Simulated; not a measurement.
Method: DFT PBE, scalar-relativistic, plane waves, PAW. All cells share a 420 eV cutoff and Γ-centred k meshes spaced at most about 0.3 Å⁻¹ (about 0.25 or finer for metals, 2π included). No spin polarisation.

These are static total energies at zero pressure.

Compare these two cells of Ga₂Ge₃O, each relaxed at this level.

A. Space group P6/mmm (No. 191), hexagonal, a = 5.432 Å, c = 8.095 Å. Around Ga lie 1 O at 1.99 Å and 6 Ge at 3.37 Å; Ge has 4 Ge at 2.72 Å, 2 O at 2.72 Å and 4 Ga at 3.37 Å; O is surrounded by 2 Ga at 1.99 Å and 6 Ge at 2.72 Å.

B. Space group Cmmm (No. 65), orthorhombic, a = 5.941 Å, b = 8.872 Å, c = 4.740 Å. Ga has 6 Ge at 2.67–2.83 Å and 2 Ga at 2.97 Å; around Ge on a site of symmetry m2m lie 1 O at 1.81 Å and 4 Ga at 2.83 Å; Ge on a site of symmetry mmm is surrounded by 4 Ga at 2.67 Å; O is surrounded by 2 Ge at 1.81 Å.

Task: Which form is favoured at zero pressure, and by what margin per atom?

Result: B is lower, by 0.32 eV/atom. A has space group P6/mmm (No. 191), 34.5 Å³/atom and no gap on its mesh; B has space group Cmmm (No. 65), 20.8 Å³/atom and no gap. Both come from invented guesses. The lowest form computed isn't among them: it has space group P4mm (No. 99), 18.5 Å³/atom and lies 146 meV/atom below the best shown.

No dispersion correction is applied, so the spacing and binding between layers, chains or molecules are poorly described (P6/mmm), and this can change margins and order among such cells. Cells relaxed within their symmetry can be saddle points. Some structure types and database cells were kept out of the candidates from the start, so a known form may be missing.
